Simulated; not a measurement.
Theory: DFT PBE, scalar-relativistic, plane waves, PAW. Settings: cutoff 420 eV, Γ-centred meshes spaced at most about 0.3 Å⁻¹, and about 0.25 Å⁻¹ or finer for metals (2π included), Gaussian smearing. No spin polarisation.

Each guess is relaxed in cell and atoms at zero pressure, on a coarse mesh first where it starts far from rest and then on a converged one. The steps can't lower the symmetry of the start, but it can rise. Energies are static (0 K, no zero-point motion).

Two unrelaxed guesses for NbIn₂Se₃:

A.

```
CELL_PARAMETERS angstrom
4.90816 0.00000 0.00000
-2.45408 4.25059 0.00000
0.00000 0.00000 8.74940
ATOMIC_POSITIONS crystal
Nb 0.00000 0.00000 0.50000
In 0.33333 0.66667 0.09362
In 0.66667 0.33333 0.90638
Se 0.33333 0.66667 0.75431
Se 0.66667 0.33333 0.24569
Se 0.00000 0.00000 0.00000
```

B.

```
CELL_PARAMETERS angstrom
4.92783 0.00000 0.00000
0.00000 4.92783 0.00000
0.00000 0.00000 7.66260
ATOMIC_POSITIONS crystal
Nb 0.50000 0.50000 0.50000
In 0.50000 0.00000 0.50000
In 0.00000 0.50000 0.50000
Se 0.50000 0.50000 0.00000
Se 0.50000 0.50000 0.76698
Se 0.50000 0.50000 0.23302
```

Problem. Where do they end, and which end is lower?

Solution. A ends lower, by 0.68 eV/atom. A: P-3m1 at 30.4 Å³/atom → P-3m1 at 26.5 Å³/atom; B: P4/mmm at 31.0 Å³/atom → P4/mmm at 50.6 Å³/atom. Counting Se atoms around In and Nb (those within 1.25 times the shortest such distance or 1.15 times the sum of covalent radii, 1.27 where that leaves under three; the shortest distance is added where it exceeds 1.18 times the sum of covalent radii), the end of A has Nb 6, In 3 and the end of B has Nb 2, In 4 from 3.7 Å. The end of B holds Se–Se units of three or more atoms (shortest 2.47 Å); in the end of A the shortest Se–Se distance is 3.65 Å. End of A. Conventional cell: a = 3.649 Å, c = 13.802 Å. Around Nb lie 6 Se at 2.65 Å; around In lie 3 Se at 2.89 Å; Se on a site of symmetry 3m is surrounded by 3 Nb at 2.65 Å; 1 more site not described. End of B. Conventional cell: a = 5.587 Å, c = 9.732 Å. Around Nb lie 2 Se at 2.40 Å and 4 In at 2.79 Å; In has 2 Nb at 2.79 Å; Se on a site of symmetry 4/mmm has 2 Se at 2.47 Å; 1 more site not described.

Cells without such a test can be saddle points. Shaken at random and relaxed again, the end of A came back. Neither end is the lowest form computed: that has space group Pmn2_1 (No. 31) and lies 94 meV/atom below the better end. Weakly bound directions are ill-defined at this level, which has no dispersion term (P-3m1), and this can change margins and order among such cells. In P-3m1, P4/mmm an odd number of electrons in the primitive cell allows no gap without spin; a larger cell or a magnetic state could open one. A magnetic state wasn't ruled out in cells without spin, among them P-3m1, P4/mmm. Some structure types and database cells were kept out of the candidates from the start, so a known form may be missing.
